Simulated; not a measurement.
The system is SnS.

```xyz
2
Lattice="3.6632 0.0000 0.0000 0.0000 3.6632 0.0000 0.0000 0.0000 3.6632" Properties=species:S:1:pos:R:3 pbc="T T T"
Sn    0.0000    0.0000    0.0000
S     1.8316    1.8316    1.8316
```

The cell was built by a generator and needn't be a form met in nature.

| Property | Result |
| --- | --- |
| Program | unnamed code |
| Task | relaxation of cell and atoms |
| Functional | RPBE |
| Dispersion | D4 |
| Potentials or basis | built-in PAW |
| Cutoff | 420 eV (not typed: the program's choice for these potentials) |
| k mesh | 7 × 7 × 7 |
| Occupations | fermi-dirac, width 0.05 eV |
| Spin | no spin polarisation |

At the start: volume 24.58 Å³/atom.

Task: How do energy, volume and symmetry change on relaxing?

Result: It ends after 7 steps and the volume is 24.99 Å³/atom (+1.7 %); space group Pm-3m (No. 221, to 0.05 Å).

The path:
| step | energy change (eV) | largest force (eV/Å) | volume (Å³) |
| --- | --- | --- | --- |
| 1 | 0.0000 | 0.0000 | 49.16 |
| 2 | -0.0160 | 0.0000 | 50.88 |
| 3 | -0.0444 | 0.0000 | 50.20 |
| 4 | -0.0471 | 0.0000 | 49.90 |
| 5 | -0.0474 | 0.0000 | 49.98 |
| 6 | -0.0475 | 0.0000 | 49.97 |
| 7 | -0.0476 | 0.0000 | 49.97 |

Final structure:
```cif
data_structure
_symmetry_space_group_name_H-M 'P 1'
_symmetry_Int_Tables_number 1
_cell_length_a 3.6833
_cell_length_b 3.6833
_cell_length_c 3.6833
_cell_angle_alpha 90.000
_cell_angle_beta 90.000
_cell_angle_gamma 90.000
_cell_volume 49.97
loop_
_atom_site_label
_atom_site_type_symbol
_atom_site_fract_x
_atom_site_fract_y
_atom_site_fract_z
_atom_site_occupancy
Sn1 Sn 0.00000 0.00000 0.00000 1
S1 S 0.50000 0.50000 0.50000 1
```

Caveat: the plane-wave basis is chosen anew once the cell has moved, so the energies of steps on either side of that aren't comparable; pairwise dispersion overbinds metals, which lowers pressure and volume; the PAW data sets come from PBE, with cores solved anew for the run's functional, which leaves a small shift of forces and pressure.

Time and hardware: the RPBE+D4 cell relaxation behind this (2 atoms in its input) needed 6.9 s on 2 threads of Arm Neoverse V1, with a peak memory of 0.31 GiB. The command was `dft run input.yaml --threads 2 --pin off --max-ram 5632MiB --backend cpu --events-out ev --progress --plain --runs-dir out`. The host was shared, so the time is rough. The program was a development build.
